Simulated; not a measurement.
## AlPO4 — field gradients at the nuclei

The cell is a structure deposited in the COD, its atoms then relaxed with PBE in this cell.

```cif
data_AlPO4
_symmetry_space_group_name_H-M 'P3_121'
_symmetry_Int_Tables_number 152
_cell_length_a 4.9410
_cell_length_b 4.9410
_cell_length_c 10.9500
_cell_angle_alpha 90.000
_cell_angle_beta 90.000
_cell_angle_gamma 120.000
loop_
_atom_site_label
_atom_site_type_symbol
_atom_site_symmetry_multiplicity
_atom_site_Wyckoff_symbol
_atom_site_fract_x
_atom_site_fract_y
_atom_site_fract_z
Al Al 3 a 0.4624 0.0000 0.3333
P P 3 b 0.4623 0.0000 0.8333
O7 O 6 c 0.2646 0.4110 0.1196
O13 O 6 c 0.2991 0.4130 0.6055
```

One atom of each set is listed.

Level of theory: DFT, r2SCAN, plane waves and PAW, scalar-relativistic, 500 eV cutoff, Γ-centred 5×5×2 k-points, Fermi–Dirac smearing 0.02 eV.

V_zz is the principal component of the electric field gradient with the largest magnitude, η = (V_xx − V_yy)/V_zz and C_Q = eQV_zz/h. ν_Q = 3|C_Q|/[2I(2I − 1)].

27Al: I = 5/2, Q = 146.6 mb; O-17: I = 5/2, Q = -25.58 mb. Quadrupole moments are those of Pyykkö's year-2017 table.

```csv
site,atoms,first shell,C_Q (MHz),η,ν_Q (MHz)
Al,3,4 O at 1.75–1.76 Å,3.44,0.36,0.516
O7,6,"1 P at 1.54 Å, 1 Al at 1.76 Å, angle 139°",-6.58,0.15,0.987
O13,6,"1 P at 1.54 Å, 1 Al at 1.75 Å, angle 140°",-6.62,0.21,0.993
```

At O7 and O13 V_zz points along the shorter of its two bonds, to P (within 9°) in each case.

P has no stable isotope with a ground-state quadrupole moment in the table, so these sites are left out.

The largest force is 0.4 eV/Å, so the atoms aren't at the calculated equilibrium and relaxing them would move these values. With these PAW files V_zz is typically within 2 to 3 % of all-electron values, but misses above 10 % occur on Al. The database positions were far from equilibrium, so the relaxed structure may not be the compound's real one.

The run behind this (18 atoms in its input) took 81 s of wall time on one thread of Intel Xeon Platinum 8488C (Sapphire Rapids). Command: `dft run input.yaml --threads 1 --pin off --max-ram 2560MiB --backend cpu --events-out ev --progress --plain --runs-dir out`. The host was shared with other jobs. The program was a development build.
